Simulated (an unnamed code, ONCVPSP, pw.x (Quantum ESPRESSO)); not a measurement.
# B: does the ONCV potential hold in the solid?

ONCVPSP 4.0.1.1 (patched build) input, shortened (lines: element, Z, core and valence counts, functional; n l f; lmax; l rc ep ncon nbas qcut; lloc lpopt rc5 dvloc0; l nproj debl; icmod fcfact rcfact), PBE, scalar-relativistic:

```
  B 5.00    1    2        4      upf
    1    0    2.00
    2    0    2.00
    2    1    1.00
    2
    0    1.70    0.00    3    6    4.00
    1    3.00    0.00    4    7    5.00
    2    3.20    0.25    4    9    3.60
    4    4    1.55   -1.00
    0    2    3.10
    1    2    2.20
    2    2    2.50
    0    0.00    0.00
```

Crystal test: bcc B in pw.x 7.5, no spin, 18³ k-points, Fermi–Dirac smearing 0.01 Ry, cutoffs 65/260 Ry. The reference is all-electron LAPW (unnamed code) with the same functional, mesh and smearing; V0 and B0 come from Birch–Murnaghan fits to the pressures at five volumes. Errors are pseudo minus all-electron; Δ is the rms difference of the E(V) curves that follow from these fits, minima aligned, over ±6 % about the mean V0. Mesh and smearing are coarse, so the numbers serve the comparison and aren't converged zero-temperature values; the lattice is a test structure that the element need not adopt.

All-electron: a0 = 2.308 Å (V0 = 6.15 Å³/atom), B0 = 225.7 GPa.

Task: How far does the potential miss the all-electron equation of state?

Result: mean pressure error (GPa): -37.67. The pressure does not cross zero within the volumes sampled, so no fit is given. The largest radius (3.20 bohr) exceeds half the bond length (1.89 bohr), so the spheres overlap, which is one possible source of error among others. This is a poor potential for the solid.

| V (Å³/atom) | P all-electron (GPa) | P pseudo (GPa) |
| --- | --- | --- |
| 5.869 | 11.78 | -34.77 |
| 6.024 | 4.93 | -36.61 |
| 6.178 | -1.02 | -38.18 |
| 6.332 | -6.17 | -39.46 |
| 6.487 | -10.61 | -40.46 |

Task: At the middle volume, how do free energy and pressure move when the wave cutoff is lowered (ecutrho kept at four times it)?

Result:

```json
{"cutoff (Ry)": "29", "shift of F (meV/atom)": "+7.7", "shift of P (GPa)": "-0.03"}
{"cutoff (Ry)": "39", "shift of F (meV/atom)": "+5.9", "shift of P (GPa)": "+0.16"}
{"cutoff (Ry)": "52", "shift of F (meV/atom)": "+3.3", "shift of P (GPa)": "-0.18"}
```

The run at the middle volume (195 k-points, 6 iterations) took about 6.6 s on one core of a shared host (Neoverse-N1, 64 threads, 124 GiB, load 55).
